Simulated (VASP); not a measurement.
Wanted: the native input for a VASP 6.6.1 run.

| Item | Value |
| --- | --- |
| Task | single point |
| Functional | PBE |
| Potentials or basis | VASP PAW PBE potentials, release 64 (C, H) |
| Cutoff | 520 eV |
| k mesh | 1 × 1 × 1 |
| Occupations | gaussian, width 0.01 eV |
| Spin | no spin polarisation |
| Dipole correction | no |
| Further INCAR settings | ALGO = Fast; EDIFF = 1e-06; NBANDS = 27 |

The structure of C6H6 lies in POSCAR:

```
HC
1.0
   14.0000000000      0.0000000000      0.0000000000
    0.0000000000     13.0000000000      0.0000000000
    0.0000000000      0.0000000000     12.0000000000
C H
6 6
Direct
    0.4004582059      0.4926884842      0.5000000000
    0.4443490923      0.5891811772      0.5000000000
    0.5438912301      0.5964921420      0.5000000000
    0.5995417941      0.5073115158      0.5000000000
    0.5556509077      0.4108188228      0.5000000000
    0.4561087699      0.4035078580      0.5000000000
    0.3227398358      0.4869788693      0.5000000000
    0.4008989578      0.6588104169      0.5000000000
    0.5781599687      0.6718299188      0.5000000000
    0.6772601642      0.5130211307      0.5000000000
    0.5991010422      0.3411895831      0.5000000000
    0.4218400313      0.3281700812      0.5000000000
```

One way to write it, as run:

INCAR

```
  PREC = Accurate
  ENCUT = 520
  EDIFF = 1E-6
  ISMEAR = 0
  SIGMA = 0.01
  LREAL = F
  LASPH = T
  NELM = 100
  ALGO = Fast
  ISIF = 2
  LWAVE = F
  LCHARG = F
  GGA = PE
  NBANDS = 27
```

KPOINTS

```
regular mesh
0
Gamma
  1 1 1
```

Potentials or basis: VASP PAW PBE potentials, release 64 (C, H).

Launch:

```console
$ cat potpaw_PBE.64/C/POTCAR potpaw_PBE.64/H/POTCAR > POTCAR
$ mpirun -np 1 vasp_gam > vasp.out
```

It gave:

```json
{
 "Largest force": "0.033 eV/Å",
 "Gap between the frontier levels": "5.10 eV"
}
```

Run time: 2.3 min on 1 thread of AMD EPYC 9R45 96-Core Processor (Zen 5) (shared host), peak memory 1.6 GiB.
